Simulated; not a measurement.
The calculation used DFT PBE, scalar-relativistic, plane waves, PAW. All cells share a 420 eV cutoff and Γ-centred k meshes spaced at most about 0.3 Å⁻¹ (about 0.25 or finer for metals, 2π included). Collinear spin in cells that started with moments and kept them past the coarse steps, no spin elsewhere.

All energies are static (0 K, no zero-point motion). All come from trial cells, and lower structures may exist.

Question: Which of these relaxed structures of Ti₂NO is the lowest in energy?
A.

Space group P4/mmm (No. 123). a = 3.014 Å, b = 3.014 Å, c = 4.262 Å, α = 90.00°, β = 90.00°, γ = 90.00°
```csv
atom,site,symmetry,x,y,z
Ti,1a,4/mmm,0.0000,0.0000,0.0000
Ti,1d,4/mmm,0.5000,0.5000,0.5000
N,1b,4/mmm,0.0000,0.0000,0.5000
O,1c,4/mmm,0.5000,0.5000,0.0000
```

B.

Space group R-3m:H (No. 166). a = 3.020 Å, b = 3.020 Å, c = 14.936 Å, α = 90.00°, β = 90.00°, γ = 120.00°
```
atom  site  symmetry       x       y       z
  Ti    6c        3m  0.3333  0.6667  0.9072
   N    3b       -3m  0.6667  0.3333  0.8333
   O    3a       -3m  0.0000  0.0000  0.0000
```

C.

Space group P-6m2 (No. 187). a = 2.872 Å, b = 2.872 Å, c = 5.510 Å, α = 90.00°, β = 90.00°, γ = 120.00°
| atom | site | symmetry | x | y | z |
| --- | --- | --- | --- | --- | --- |
| Ti | 2i | 3m. | 0.6667 | 0.3333 | 0.7592 |
| N | 1a | -6m2 | 0.0000 | 0.0000 | 0.0000 |
| O | 1b | -6m2 | 0.0000 | 0.0000 | 0.5000 |

Answer: B. It has N and O ordered on rock salt sites, space group R-3m (No. 166); the next, A, with N and O ordered on rock salt sites, space group P4/mmm (No. 123), lies 89 meV/atom higher. Largest moments: B no spin, A no spin, C 0.2 μB. Counting N or O atoms around Ti (for each partner element, those within 1.25 times its shortest distance or 1.15 times the sum of covalent radii, where it is the nearest in units of that sum or under 1.3), the lowest and the next both have Ti 6.

In R-3m, P4/mmm an odd number of electrons in the primitive cell allows no gap without spin; a larger cell or a magnetic state could open one. The magnetic state reached may not be the lowest. Cells relaxed within their symmetry can be saddle points. Some types were kept out of the candidates beforehand, so the set may lack a known form.

Cost: 3 of the runs behind this (PBE cell relaxation; inputs of 4 atoms) needed 60 s to 2.9 min of wall time each, on one thread of Intel Xeon Platinum 8375C (Ice Lake). Launch command: `dft run input.yaml --threads 1 --pin off --max-ram 2560MiB --backend cpu --events-out ev --progress --plain --runs-dir out`. The hosts were shared, and the program was a development build.
